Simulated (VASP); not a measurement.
**W4C3: relaxation of the atoms with PBE+D3(BJ)**

Slab: W4C3, a slab with vacuum.

```
W C
1.0
     1.45234    2.51552    0.00000
    -2.90468    0.00000    0.00000
     0.00000    0.00000   30.46796
W C
4 3
Direct
  0.00000 0.00000 0.36045
  0.00000 0.00000 0.45348
  0.00000 0.00000 0.54652
  0.00000 0.00000 0.63955
  0.66667 0.33333 0.40697
  0.66667 0.33333 0.50000
  0.66667 0.33333 0.59303
```

The cell was built by a generator and needn't be a form met in nature.

| Item | Value |
| --- | --- |
| Program | VASP 6.6.1 |
| Task | relaxation of the atoms |
| Functional | PBE |
| Dispersion | D3(BJ) |
| Potentials or basis | VASP PAW PBE potentials, release 64 (W_sv, C) |
| Cutoff | 520 eV |
| k mesh | 13 × 13 × 1 |
| Occupations | methfessel-paxton, width 0.1 eV |
| Spin | no spin polarisation |
| Dipole correction | yes |
| Atoms held fixed (from 0) | [0] |
| Further INCAR settings | ALGO = Normal; EDIFF = 1e-06; IBRION = 2; EDIFFG = -0.02; NSW = 90 |

```
Energy gained by relaxing  : 7.6 meV/atom
Ionic steps                : 14
Band gap on the k mesh     : none (metal or under the smearing width)
Dispersion energy per atom : -0.385 eV
```

Step by step:
| step | energy change (eV) | largest force (eV/Å) | pressure (GPa) |
| --- | --- | --- | --- |
| 1 | 0.0000 | 0.9598 | -3.45 |
| 2 | -0.0376 | 0.5520 | -2.75 |
| 3 | -0.0426 | 0.5828 | -2.95 |
| 4 | -0.0471 | 0.3590 | -2.97 |
| 5 | -0.0472 | 0.3895 | -2.97 |
| 6 | -0.0491 | 0.2328 | -2.99 |
| 7 | -0.0491 | 0.2010 | -2.99 |
| 8 | -0.0502 | 0.1753 | -2.93 |
| 9 | -0.0507 | 0.1432 | -2.86 |
| 10 | -0.0515 | 0.1153 | -2.79 |
| 11 | -0.0522 | 0.0827 | -2.68 |
| 12 | -0.0523 | 0.0928 | -2.65 |
| 13 | -0.0529 | 0.0518 | -2.56 |
| 14 | -0.0531 | 0.0189 | -2.47 |

Final structure:
```yaml
crystal:
  lattice:
    - [1.45234, 2.51552, 0.00000]
    - [-2.90468, 0.00000, 0.00000]
    - [0.00000, 0.00000, 30.46796]
  atoms:
    - { symbol: W, position: [0.00000, 0.00000, 0.36045] }
    - { symbol: W, position: [0.00000, 0.00000, 0.45227] }
    - { symbol: W, position: [0.00000, 0.00000, 0.54553] }
    - { symbol: W, position: [0.00000, 0.00000, 0.63732] }
    - { symbol: C, position: [0.66667, 0.33333, 0.40511] }
    - { symbol: C, position: [0.66667, 0.33333, 0.49892] }
    - { symbol: C, position: [0.66667, 0.33333, 0.59271] }
```

Levels at points of the mesh, in eV from the Fermi level:
```
           k point  band 31  band 32  band 33  band 34  band 35  band 36  band 37  band 38
(0.00, 0.00, 0.00)    -0.99    -0.73    -0.73    -0.31    -0.31     0.27     0.43     0.43
```

Wall time 11 min on 2 MPI ranks on Intel(R) Xeon(R) Platinum 8488C (Sapphire Rapids), with other jobs on the host, peak memory 0.48 GiB a rank.

Spin-orbit coupling is left out, which matters for the levels of W.
